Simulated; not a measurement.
# A strain series on GaAs (wurtzite): xy shear, engineering strain (angle)

Wurtzite GaAs, relaxed with r2SCAN in a plane-wave code, then strained (xy shear, engineering strain (angle); angles, axes as in the cell below) with the atoms relaxed again within the symmetry that is left. Space group P6_3mc (No. 186), hexagonal; conventional cell a = 3.994 Å, c = 6.585 Å, 22.75 Å³ an atom. Ga is surrounded by 4 As at 2.45–2.46 Å; As is surrounded by 4 Ga at 2.45–2.46 Å. Values at 0 K without nuclear motion; spin polarisation is off, and the phase may be a hypothetical one.

```xyz
4
Lattice="3.9944 0.0000 0.0000 -1.9972 3.4592 0.0000 0.0000 0.0000 6.5846" Properties=species:S:1:pos:R:3 pbc="T T T"
Ga    0.0000    2.3062    0.0039
Ga    1.9972    1.1531    3.2962
As    0.0000    2.3062    2.4653
As    1.9972    1.1531    5.7576
```

Gaps are the least over each mesh (PBE 12×12×4, r2SCAN 12×12×4 when unstrained) and the special points, which keep their unstrained names; stress is the change from the unstrained cell, compression positive.

```
strain (%)  gap, PBE (eV)  gap, r2SCAN (eV)  edges, r2SCAN  xy stress, r2SCAN (GPa)  energy rise, r2SCAN (meV/atom)
      -2.5          0.384             0.879              Γ                    +1.20                             2.1
     -2.11          0.398             0.894              Γ                    +1.02                             1.5
       0.0          0.467             0.967              Γ                     0.00                             0.0
      +3.0          0.365             0.860              Γ                    -1.44                             3.1
```

The runs are scalar-relativistic, without spin-orbit coupling.

Wall time of the runs with 4 atoms in the input: PBE single point (4 runs), 6.3 to 22 s each; r2SCAN single point (4 runs), 18 to 53 s each. They ran on 2 to 4 threads of various AMD EPYC and Arm Neoverse processors (where recorded). Launch command of the longest: `dft run input.yaml --threads 4 --pin off --max-ram 3686MiB --backend cpu --events-out ev --progress --plain --runs-dir out`. This isn't a like-for-like benchmark. Some hosts were shared with other jobs. The program was a development build.
